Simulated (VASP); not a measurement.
# Free atom by spin multiplicity for 6 free atoms

LDA, fixed spin multiplicity, VASP 6.6.1. Vacuum (Å): 15; k mesh: 1 × 1 × 1; ENCUT (eV): 700.

| System | Unpaired electrons plus one, at the lowest energy |
|---|---|
| H | 2 |
| C | 3 |
| F | 2 |
| Si | 3 |
| K | 2 |
| Cd | 1 |

Limits: A fixed number of unpaired electrons doesn't make a pure spin state; noted for C, F, Si: fractional occupations mean that levels of one energy share electrons, so the energy isn't that of a single atomic state.

## Input for C

INCAR.step1:
```
SYSTEM = C
ALGO = All
EDIFF = 1E-5
ENCUT = 700
GGA = CA
ISMEAR = 0
ISPIN = 2
ISYM = 0
LASPH = .True.
LCHARG = .False.
LMAXMIX = 4
LORBIT = 11
LREAL = .False.
LWAVE = .False.
MAGMOM = 0
NBANDS = 12
NELM = 70
NUPDOWN = 0
PREC = Accurate
SIGMA = 0.002
VOSKOWN = 1
```

INCAR.step2, as INCAR.step1 but for:
```
- MAGMOM = 0
- NUPDOWN = 0
+ MAGMOM = 2
+ NUPDOWN = 2
```

INCAR.step3 changes the same tags again: MAGMOM = 4; NUPDOWN = 4.

KPOINTS:
```
k-points
0
Gamma
  1 1 1
```

POSCAR:
```
C
1.0
   15.0000000000      0.0000000000      0.0000000000
    0.0000000000     15.3000000000      0.0000000000
    0.0000000000      0.0000000000     15.6000000000
C
1
Direct
    0.5000000000      0.5000000000      0.5000000000
```

Commands (each step's output is kept before the next begins):
```
cat potpaw_LDA.64/C/POTCAR > POTCAR
cp INCAR.step1 INCAR
mpirun -np 4 vasp_gam > vasp.out
rm WAVECAR CHG
cp INCAR.step2 INCAR
mpirun -np 4 vasp_gam > vasp.out
rm WAVECAR CHG
cp INCAR.step3 INCAR
mpirun -np 4 vasp_gam > vasp.out
```

Time and hardware: 6 timed runs behind this took 73 s to 7.8 min of wall time each (median 4.8 min), on 4 MPI ranks of various AMD EPYC and Intel Xeon processors. The hosts were shared with other jobs.
